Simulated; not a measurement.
## What a trial cell of HfVSe₄ relaxes into

These are results of DFT PBE, scalar-relativistic, plane waves, PAW, not measurements. Cutoff 420 eV, Gaussian smearing, Γ-centred meshes. Cell and atoms relax first on a coarse mesh, the cell is then made exact in the group found at 0.06 to 0.08 Å, and last on a converged mesh; the steps can't lower the symmetry of their start. Collinear spin, starting moments V 2.0 μB.

The guess for HfVSe₄ was proposed by analogy with related compounds (P3m1, No. 156). Its size is a guess.

```cif
data_structure
_symmetry_space_group_name_H-M 'P 1'
_symmetry_Int_Tables_number 1
_cell_length_a 3.5800
_cell_length_b 3.5800
_cell_length_c 12.6000
_cell_angle_alpha 90.000
_cell_angle_beta 90.000
_cell_angle_gamma 120.000
_cell_volume 139.85
loop_
_atom_site_label
_atom_site_type_symbol
_atom_site_fract_x
_atom_site_fract_y
_atom_site_fract_z
_atom_site_occupancy
Hf1 Hf 0.00000 0.00000 0.00000 1
V1 V 0.33333 0.66667 0.50000 1
Se1 Se 0.00000 0.00000 0.37400 1
Se2 Se 0.00000 0.00000 0.62600 1
Se3 Se 0.66667 0.33333 0.87300 1
Se4 Se 0.33333 0.66667 0.12700 1
```

Formation energies are uncorrected and refer to the elements' standard structures at the same level.

Task: What does it relax into?

Result: The symmetry stays P3m1 (No. 156). The volume per atom grows by 12.0 %, from 23.3 to 26.1 Å³. The shortest distance goes from 2.61 Å (V–Se) to 2.57 Å (V–Se). The ratio c/a of the conventional cell changes by a factor of 1.14. Conventional cell: a = 3.562 Å, c = 14.253 Å. Hf is surrounded by 6 Se at 2.65 Å; around V lie 6 Se at 2.57 Å; Se on its first site is surrounded by 3 V at 2.57 Å; Se on its second site has 3 V at 2.57 Å; Se on its third site has 3 Hf at 2.65 Å; 1 more site not described.

```cif
data_structure
_symmetry_space_group_name_H-M 'P3m1'
_symmetry_Int_Tables_number 156
_cell_length_a 3.5617
_cell_length_b 3.5617
_cell_length_c 14.2535
_cell_angle_alpha 90.000
_cell_angle_beta 90.000
_cell_angle_gamma 120.000
_cell_volume 156.59
loop_
_atom_site_label
_atom_site_type_symbol
_atom_site_symmetry_multiplicity
_atom_site_Wyckoff_symbol
_atom_site_fract_x
_atom_site_fract_y
_atom_site_fract_z
_atom_site_occupancy
Hf1 Hf 1 a 0.00000 0.00000 0.00073 1
V1 V 1 b 0.33333 0.66667 0.49930 1
Se1 Se 1 a 0.00000 0.00000 0.39087 1
Se2 Se 1 a 0.00000 0.00000 0.60767 1
Se3 Se 1 c 0.66667 0.33333 0.88370 1
Se4 Se 1 b 0.33333 0.66667 0.11773 1
```

Task: Give its energy and gap.

Result: The energy over the elements is −0.95 eV/atom and the gap on the 12×12×4 mesh of the 6-atom cell is 0 eV (a metal). The net moment per atom is 0.17 μB and the moment by site is V 1.1 μB.

The last run used collinear spin and Gaussian smearing of 0.10 eV. No dispersion correction is applied, so the spacing and binding between layers, chains or molecules are poorly described. These runs have no spin–orbit coupling, which can matter for Hf. No Hubbard U is applied to the 3d shell of V. The reference form of Se is held partly by dispersion forces, which this level lacks. The magnetic state reached may not be the lowest. Symmetry constrained the relaxation, so the result can be a saddle point. Another cell of the same search, in P-3m1, lies 16 meV/atom lower, so this cell isn't the stable form at this level. Site moments count only spheres around the atoms; the net moment includes the space between them.

Cost: 3 of the runs behind this (PBE cell relaxation; inputs of 6 atoms) needed 86 s to 17 min of wall time each, on 1 to 4 threads of Arm Neoverse V1. Launch command of the longest: `dft run input.yaml --threads 1 --pin off --max-ram 2560MiB --backend cpu --events-out ev --progress --plain --runs-dir out`. The hosts were shared, so the times are rough. The program was a development build.
